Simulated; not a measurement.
input.yaml

```yaml
crystal:
  lattice:
    - [4.4308098108, 0.0, 0.0]
    - [-2.2154049054, 3.8371938554, 0.0]
    - [0.0, 0.0, 2.5462787532]
  atoms:
    - { symbol: Si, position: [1.0, 1.0, 0.0] }
    - { symbol: Si, position: [0.3333333333, 0.6666666667, 0.5] }
    - { symbol: Si, position: [0.6666666667, 0.3333333333, 0.5] }
hamiltonian:
  xc: pbesol
  pseudopotentials:
    kind: paw
    paw:
      Si: "pseudopotentials/Si.paw"
basis:
  ecutwfc: 420
  fft_grid_basis: typed
kpoints:
  mp_grid: { grid: [9, 9, 14], shift: [0, 0, 0] }
magnetization:
  spin_polarized: false
scf:
  occupations: { method: fermi_dirac, width: 0.1 }
  lower_state_search: "off"
output:
  stress: true
```

Output

```
Warning: the record states the generating functional pbe (its physics header spells it `PBE`), which answers neither for hamiltonian.xc's functional nor for the pbesol family's — results may be inconsistent (PPs are generated against a specific XC)
Engine: dft, aarch64-unknown-linux-gnu
Pseudopotentials: kind: paw
Pseudopotential: Si, paw, valence charge 4, recommended cutoff 420 eV (normal) 
Functional definition: PBEsol
  exchange = pbesol_x
  correlation = pbesol_c
Crystal: 3 atoms, lattice volume = 43.292 Å³
Basis set: ecut = 420 eV, 855 PW (Γ)
Bands: 10, of which v1, the nominal top of the filled ones, is band 6 counted from 1 (5 counted from 0)
Symmetry: 24 space group operations
Space group: P6/mmm (ITA 191), of the structure as read, at distance tolerance 3.5e-5 Å
k-points: 96 of 1134
Non-local potential: Si, projectors of the file, l = 0: 2, l = 1: 2, l = 2: 2
PAW form: soft (Blöchl's): semilocal exchange-correlation on the pseudo side does not see the compensation charge
PAW frozen core: Si, regenerated for the run's functional, and the local potential with it (the file was generated under x = pbe(κ = 0.804, μ = 0.2195149727645171), c = pbe(β = 0.06672455060314922))
PAW one-centre angular grid: Si, 110 points (default); XC on 64 Gauss nodes
Initial density: superposition of atomic densities (neutral atoms: chi_scale 0, normalization atom), corrected by the library's trained network
Initial wavefunctions: pseudopotential atomic-orbital guess
Functional: x = pbesol(κ = 0.804, μ = 0.12345679012345678), c = pbesol(β = 0.046)
SCF iter   1: F=—  HF=-1863.380266 eV  |F-HF|=—  |Δ(HF+E_count)|=         —  Δρ=1.91e-3  dr2=1.08e-3  ethr=1.77e-3  ⟨swp⟩=5.2  Hψ=6752  notcnv=0
SCF iter   2: F=—  HF=-1863.380403 eV  |F-HF|=—  |Δ(HF+E_count)|=   1.37e-4  Δρ=1.07e-3  dr2=2.93e-4  ethr=8.98e-6  ⟨swp⟩=1.9  Hψ=1895  notcnv=0
SCF iter   3: F=—  HF=-1863.380422 eV  |F-HF|=—  |Δ(HF+E_count)|=   1.82e-5  Δρ=1.27e-4  dr2=1.73e-5  ethr=2.45e-6  ⟨swp⟩=1.3  Hψ=1115  notcnv=0
SCF iter   4: F=—  HF=-1863.380418 eV  |F-HF|=—  |Δ(HF+E_count)|=   3.18e-6  Δρ=2.58e-5  dr2=1.65e-7  ethr=1.45e-7  ⟨swp⟩=2.3  Hψ=1435  notcnv=0
iter 5 did not close the SCF: its close was put off for the readings that it lacked (scf_convergence_deferred on its scf_iter line)
SCF iter   5: F=-1863.380418 eV  HF=-1863.380418 eV  |F-HF|=2.25e-9  |Δ(HF+E_count)|=   6.42e-8  Δρ=3.70e-6  dr2=2.65e-9  ethr=1.37e-9  ⟨swp⟩=2.5  Hψ=1620  notcnv=0
SCF iter   6: F=-1863.380418 eV  HF=-1863.380418 eV  |F-HF|=7.50e-12  |Δ(HF+E_count)|=   2.53e-9  Δρ=5.55e-7  dr2=9.80e-11  ethr=2.21e-11  ⟨swp⟩=1.2  Hψ=2944  notcnv=0
SCF 1 converged in 6 iterations: F = -1863.380418 eV  dr2 = 9.80e-11
SCF converged after 6 iterations
Free energy (F): -1863.380418 eV
Harris-Foulkes:  -1863.380418 eV  (|F-HF|=7.50e-12)
Internal energy: -1863.341858 eV  (E = F + TS)
E sigma→0 (E₀):  -1863.361138 eV
Entropy (-TS):   -0.038560 eV (-12.853 meV/atom)
Fermi energy:    10.597771 eV
--- Per-component energies (eV) ---
  E_band       = 59.418521
  E_kinetic    = 123.759066
  E_local      = 6.194981  (includes V_loc(G=0)·N_el)
  E_nonlocal   = 76.633748
  E_hartree    = 1.541497
  E_xc         = -167.262222
  E_vxc        = -144.530561  (∫ρ·V_xc dr)
  E_paw        = -1495.016756  (= ΣΔE_a)
  E_vpaw       = -5.721727  (= ΣTr[D̂ρ^β])
  E_aug_tail   = 0.000022  (compensation charges beyond the density's cutoff)
  E_ewald      = -409.286875
  E_core_change = 0.094682  (= ΣΔE_core)
  E_smearing   = -0.038560  (= −TS)
  E_closure    = 0.000000  (closes the sum)
  Σ components = -1863.380418   (vs F -1863.380418, Δ=0.00e0)
--- Stress (GPa, compression-positive) ---
       -1.085454       0.000000      -0.000000
       -0.000000      -1.085454      -0.000000
       -0.000000      -0.000000       1.917245
  P = ⅓ Tr σ = -0.0846 GPa (-0.846 kbar)
```

The PBEsol equation of state behind this (3 atoms in its input) took 1.6 s of wall time on 2 threads of Arm Neoverse V1. The host was shared, so the time is rough. The program was a development build.
